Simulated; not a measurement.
# CaF2: the band gap up the ladder of functionals

The task here is to estimate one member of a computed series from the others.

Program: an electronic-structure code. PAW datasets, plane waves. The calculation is spin-unpolarised, and the structure need not be a phase that has been made.

## The structure to begin with

The cell was relaxed beforehand with r2SCAN.

In-plane lattice: a = 3.580 Å, b = 3.580 Å, γ = 120.0°; thickness between the outer nuclei 1.88 Å. Near Ca stand 6 F at 2.27 Å; near F stand 3 Ca at 2.27 Å.

As a file:

```
Ca F
1.0
     3.58008    0.00000    0.00000
    -1.79004    3.10044    0.00000
     0.00000    0.00000   28.89174
Ca F
1 2
Direct
  0.00000 0.00000 0.31151
  0.33333 0.66667 0.34410
  0.66667 0.33333 0.27892
```
Two periodic directions, a and b.

Set-up of the first run:

input.yaml reads:

```yaml
crystal:
  lattice:
    - [3.5800823125, 0.0, 0.0]
    - [-1.7900411563, 3.1004422303, 0.0]
    - [0.0, 0.0, 28.8917388112]
  atoms:
    - { symbol: Ca, position: [0.0, 0.0, 0.3115077309] }
    - { symbol: F, position: [0.3333333333, 0.6666666667, 0.3440988257] }
    - { symbol: F, position: [0.6666666667, 0.3333333333, 0.2789166362] }
  periodic: [true, true, false]
kpoints:
  mp_grid: { grid: [12, 12, 1] }
  band_path:
    path:
      - [0, 0, 0]
      - [0.5, 0, 0]
      - [0.3333333333333, 0.3333333333333, 0]
      - [0, 0, 0]
    npoints: 10
hamiltonian:
  xc: pbe
scf:
  occupations: { method: fermi_dirac, width: 0.02 }
  n_extra_bands: 4
output:
  forces: true
  stress: true
  eigenvalues: true
```

The run is started by

```bash
> dft run input.yaml --threads 2 --pin off --max-ram 29491MiB --backend cpu --events-out ev --progress --plain --runs-dir out
```

Among the steps run: PBE bands along the symmetry lines; Single point with r2SCAN; Single point with HSE06; Single point with PBE0; LDA; LC-ωPBE; Single point with Hartree-Fock.

One of the session's tables, all rows but one given; the rest of the session is left out.

```
       level  gap (eV)
         PBE      7.15
      r2SCAN      8.08
       HSE06      9.09
        PBE0      9.83
         LDA         ?
     LC-ωPBE     13.81
Hartree-Fock     16.24
```

**Question.** Estimate the row for LDA.

**Answer.** gap (eV): 7.14. In the column «gap (eV)» it is the lowest.

Meshes: PBE 12×12×1, r2SCAN 12×12×1, HSE06 6×6×1, PBE0 6×6×1, LDA 12×12×1, LC-ωPBE 6×6×1, Hartree-Fock 6×6×1.

In words: The gap runs from 7.14 eV (LDA) to 16.24 eV (Hartree-Fock). Against HSE06, PBE is short by 1.94 eV, at 79 % of it, and r2SCAN 89 %. PBE0 lies 0.74 eV above HSE06, which differs from it by screening the long-range exchange.

Limits of these values: Warnings in the runs' records: stress exchange threshold loose, stress scf threshold loose, xc potential rough in thin density.

Time and hardware: 7 timed runs behind this (inputs of 3 atoms) took 3.2 to 83 s of wall time each (median 56 s), on 2 threads of AMD EPYC 7R13 (Zen 3), plus one NVIDIA H100 GPU for 4 of the runs. Of these: LDA single point, 3.2 s on 2 threads; PBE band structure, 4.2 s on 2 threads; r2SCAN single point, 8.7 s on 2 threads; LC-wPBE single point, 56 s on one NVIDIA H100 GPU, with 2 threads; HSE06 single point, 57 s on one NVIDIA H100 GPU, with 2 threads; PBE0 single point, 59 s on one NVIDIA H100 GPU, with 2 threads. This isn't a like-for-like benchmark. The hosts were shared, so the times are rough. The program was a development build.
